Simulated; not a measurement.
**YF₄ (I4/mmm)**

Method: DFT PBE, scalar-relativistic, plane waves, PAW.

Plane waves to 420 eV, a k mesh through Γ of 12×12×12 on the computed 5-atom cell and Gaussian smearing (0.10 eV); collinear spin from starting moments 0.0 0.5 0.5 0.0 0.0 μB.

The structure is relaxed at this level of theory with its symmetry kept, and needn't be the ground state of this composition.

```cif
data_structure
_symmetry_space_group_name_H-M 'I4/mmm'
_symmetry_Int_Tables_number 139
_cell_length_a 4.3372
_cell_length_b 4.3372
_cell_length_c 9.2726
_cell_angle_alpha 90.000
_cell_angle_beta 90.000
_cell_angle_gamma 90.000
_cell_volume 174.43
loop_
_atom_site_label
_atom_site_type_symbol
_atom_site_symmetry_multiplicity
_atom_site_Wyckoff_symbol
_atom_site_fract_x
_atom_site_fract_y
_atom_site_fract_z
_atom_site_occupancy
Y1 Y 2 a 0.00000 0.00000 0.00000 1
F1 F 4 e 0.00000 0.00000 0.24181 1
F2 F 4 c 0.00000 0.50000 0.00000 1
```

| Quantity | Value |
| --- | --- |
| Space group | I4/mmm (No. 139) |
| Volume per atom | 17.44 Å³ |
| Formation energy from the elements' standard states (uncorrected) | -3.048 eV/atom |
| Kohn–Sham band gap | none (metal) |
| Density of states at the Fermi level | 5.3 states/eV per cell |
| Orbital (Löwdin) character within 0.5 eV of the Fermi level | F 2p 99 % |
| Bader charge by site (e) | Y (1 in the cell) 2.38, F (2 in the cell) -0.44, F (2 in the cell) -0.75 |
| Total moment | 1.00 μB per cell |
| Moment by site (μB) | F2 0.45, F3 0.45 |

The cell holds layers, chains or molecules and no dispersion correction was added, so their binding is poorly described.

Only this magnetic start was tried.

Another cell of YF4 relaxed alike, in Im-3m, lies 94 meV/atom lower, so this cell isn't the stable form at this level.

The cell was found from a structure generator's guess, not taken from experiment. Löwdin shares on free-atom orbitals overweight diffuse shells.

Run times: 3 of the runs behind this (inputs of 5 atoms) took 8.4 to 75 s of wall time each, on one thread of AMD EPYC 9R45 (Zen 5). Launch command: `dft run input.yaml --threads 1 --pin off --max-ram 2560MiB --backend cpu --events-out ev --progress --plain --runs-dir out`. The hosts were shared, and the program was a development build.
